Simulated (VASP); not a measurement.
# TiTe: single point with PBE

TiTe:

```xyz
2
Lattice="0.0000 3.1251 3.1251 3.1251 0.0000 3.1251 3.1251 3.1251 0.0000" Properties=species:S:1:pos:R:3 pbc="T T T"
Ti    0.0000    0.0000    0.0000
Te    1.5626    1.5626    1.5626
```

The cell comes from a database or a generator and needn't be the stable form of this composition.

- Program: VASP 6.6.1
- Task: single point
- Functional: PBE
- Potentials or basis: VASP PAW PBE potentials, release 64 (Ti_sv, Te)
- Cutoff: 520 eV
- k mesh: 10 × 10 × 10
- Occupations: fermi-dirac, width 0.03 eV
- Spin: no spin polarisation
- Dipole correction: no
- Further INCAR settings: ALGO = Fast; EDIFF = 1e-07; NBANDS = 16

```json
{"Pressure": "0.0 GPa", "Band gap on the k mesh": "none (metal or under the smearing width)"}
```

Levels at points of the mesh, in eV from the Fermi level:
| k point | band 6 | band 7 | band 8 | band 9 | band 10 | band 11 | band 12 | band 13 |
| --- | --- | --- | --- | --- | --- | --- | --- | --- |
| (0.00, 0.00, 0.00) | -3.26 | -3.26 | -3.26 | 0.10 | 0.10 | 1.54 | 2.96 | 2.96 |
| (0.50, 0.00, 0.00) | -5.01 | -3.15 | -3.15 | 0.19 | 0.22 | 0.22 | 1.59 | 1.59 |
| (0.50, 0.50, 0.00) | -4.99 | -3.16 | -3.16 | -0.78 | 0.13 | 0.44 | 0.64 | 0.64 |

Wall time 64 s on 1 thread of AMD EPYC 9R45 96-Core Processor (Zen 5), with other jobs on the host, peak memory 0.2 GiB.

Spin-orbit coupling is left out, which matters for the levels of Te.
